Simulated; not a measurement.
## A series in volume scale on NiO

Results calculated with an electronic-structure code, not measured. Periodic Kohn-Sham DFT of a crystal at fixed atoms, scaled to volume_scale times the given cell; pressure positive in compression, energy less spherical unpolarised free atoms, largest_vzz the field gradient of largest size among the nuclei.

The cell before it is scaled or strained (space group F-43m, No. 216):
```
NiO
1.0
      0.0000     2.2407     2.2407
      2.2407     0.0000     2.2407
      2.2407     2.2407     0.0000
Ni O
1 1
Direct
  0.00000 0.00000 0.00000
  0.25000 0.25000 0.25000
```

Settings of every row: method all-electron LAPW; functional PBE; relativity scalar; k mesh 14x14x14; filling fermi-dirac; smearing width 0.03 eV; basis error target 0.25 meV/atom; nucleus gaussian.

Atom:
```
element  start moment (bohr magneton)
     Ni                           1.5
      O                             0
```

Limits: semilocal functional can close the gap of open d or f salts; the cell comes from a prototype or a list of computed structures and needn't be the stable phase; with one magnetic atom in the cell only parallel moments are possible.

```
row  volume scale  V (Å³/atom)  pressure (GPa)  energy less free atoms (eV/atom)  cell moment (bohr magneton)
  1          0.95       10.687           8.311                            -6.606                        1.857
  2         0.975       10.969           3.967                           -6.6167                         1.91
  3             1        11.25               ?                                 ?                            ?
  4         1.025       11.531          -3.267                           -6.6175                        1.978
  5          1.05       11.812          -6.299                            -6.609                        1.992
```

Question: what pressure and energy less free atoms should row 3 give?

Worked fit of pressure. Take u = (V_r/V)^(2/3) − 1 with V_r = 11.25 Å³ an atom, which is twice the finite (Eulerian) strain; such expansions in the strain, on which the Birch-Murnaghan equation of state is built, carry the rest volume and the bulk modulus. The shown rows have u = 0.03482, 0.01701, -0.01631, -0.03198. Least squares give pressure = 0.1334 + 217.173 × u + 505.09 × u² GPa; a straight line predicts inner rows, each left out in turn, worse (root mean square 0.33 against 0.018 GPa). The rows lie off it by 0.003, -0.007, 0.007, -0.004 (root mean square 0.0055 GPa). The pressure vanishes at u = -0.0006, or V = 11.26 Å³ an atom, and there the bulk modulus at fixed shape and fractions is B = −V dP/dV = (2/3)(1 + u) dP/du = 144 GPa. The withheld row has u = 0, so the fit gives 0.1334 + 217.173 × (0) + 505.09 × (0)² = 0.133 GPa.

The calculation gave 0.145 GPa. The fit lies 0.012 GPa (8.3 % of the value, 0.082 % of the column's range) below it; its largest miss of a shown row is 0.007 GPa.

Worked fit of energy less free atoms. Take u = (V_r/V)^(2/3) − 1 with V_r = 11.25 Å³ an atom, which is twice the finite (Eulerian) strain; such expansions in the strain, on which the Birch-Murnaghan equation of state is built, carry the rest volume and the bulk modulus. The shown rows have u = 0.03482, 0.01701, -0.01631, -0.03198. Least squares give energy less free atoms = −6.62027 + 0.0132 × u + 11.408 × u² eV/atom; a straight line predicts inner rows, each left out in turn, worse (root mean square 0.0074 against 0.00012 eV/atom). All shown rows lie on it to the printed digit. Its lowest point lies at u = -0.0006, or V = 11.26 Å³ an atom, and the curvature there gives the bulk modulus at fixed shape and fractions, B = (4/9)(1 + u)² E″(u)/V = 144 GPa. The withheld row has u = 0, so the fit gives −6.62027 + 0.0132 × (0) + 11.408 × (0)² = -6.6203 eV/atom.

The calculation gave -6.6203 eV/atom. The fit meets it to the printed digit.

The other values of row 3: cell moment 1.952 bohr magneton.

Timing: 5 timed runs behind this (inputs of 2 atoms) needed 82 s to 1.8 min of wall time each (median 91 s), on one thread (processor not recorded). The program was a development build.
